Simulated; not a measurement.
The cell is BaBrI (Janus 1T monolayer); cell and atoms were relaxed with r2SCAN. In-plane lattice: a = 5.050 Å, b = 5.050 Å, γ = 120.0°; thickness between the outer nuclei 3.31 Å. Around Ba lie 3 Br at 3.26 Å and 3 I at 3.46 Å; around Br lie 3 Ba at 3.26 Å; around I lie 3 Ba at 3.46 Å.

```cif
data_structure
_symmetry_space_group_name_H-M 'P 1'
_symmetry_Int_Tables_number 1
_cell_length_a 5.0504
_cell_length_b 5.0504
_cell_length_c 31.8809
_cell_angle_alpha 90.000
_cell_angle_beta 90.000
_cell_angle_gamma 120.000
_cell_volume 704.23
loop_
_atom_site_label
_atom_site_type_symbol
_atom_site_fract_x
_atom_site_fract_y
_atom_site_fract_z
_atom_site_occupancy
Ba1 Ba 0.00000 0.00000 0.28651 1
Br1 Br 0.33333 0.66667 0.33215 1
I1 I 0.66667 0.33333 0.22824 1
```
Two periodic directions, a and b.

The questions ask for values computed with an electronic-structure code on this geometry. Spin-unpolarised throughout. Whether this structure exists isn't addressed.

Given (6×6×1 mesh): PBE gives an indirect gap of 4.53 eV, from Γ to M; the least direct gap is 4.61 eV at Γ.

(1) How does the gap change from PBE to HSE06 (6×6×1)?

(2) How does the gap change from PBE to PBE0 (6×6×1)?

(3) Order these levels by the gap that they give, smallest first.
A. LDA
B. PBE
C. r2SCAN
D. r2SCAN0
E. HSE06
F. PBE0

(4) Roughly how does the cost of the r2SCAN0 run (6×6×1) compare with r2SCAN's (6×6×1)?

## Answers

(1) HSE06 gives an indirect gap of 5.56 eV, from Γ to M; the least direct gap is 5.61 eV at Γ. The gap differs by +1.03 eV from PBE's.

(2) PBE0 gives an indirect gap of 6.30 eV, from Γ to M; the least direct gap is 6.31 eV at Γ. Least and direct gap differ so little that the kind isn't settled. The lowest empty level at Γ lies only 18 meV higher, so the place of the conduction bottom isn't settled. The gap differs by +1.77 eV from PBE's.

(3) A (4.35 eV), B (4.53 eV), C (5.01 eV), E (5.56 eV), F (6.30 eV), D (6.57 eV).

(4) About 40 times as much (28 core-minutes against 40 core-seconds, on 4 threads of Arm Neoverse V2, with other jobs on the host).

Spin-orbit coupling is left out, which matters wherever the heavy atoms make up the band edges.

For some runs the program warns that the potential is rough where the density is thin, which bears on empty states near the vacuum.
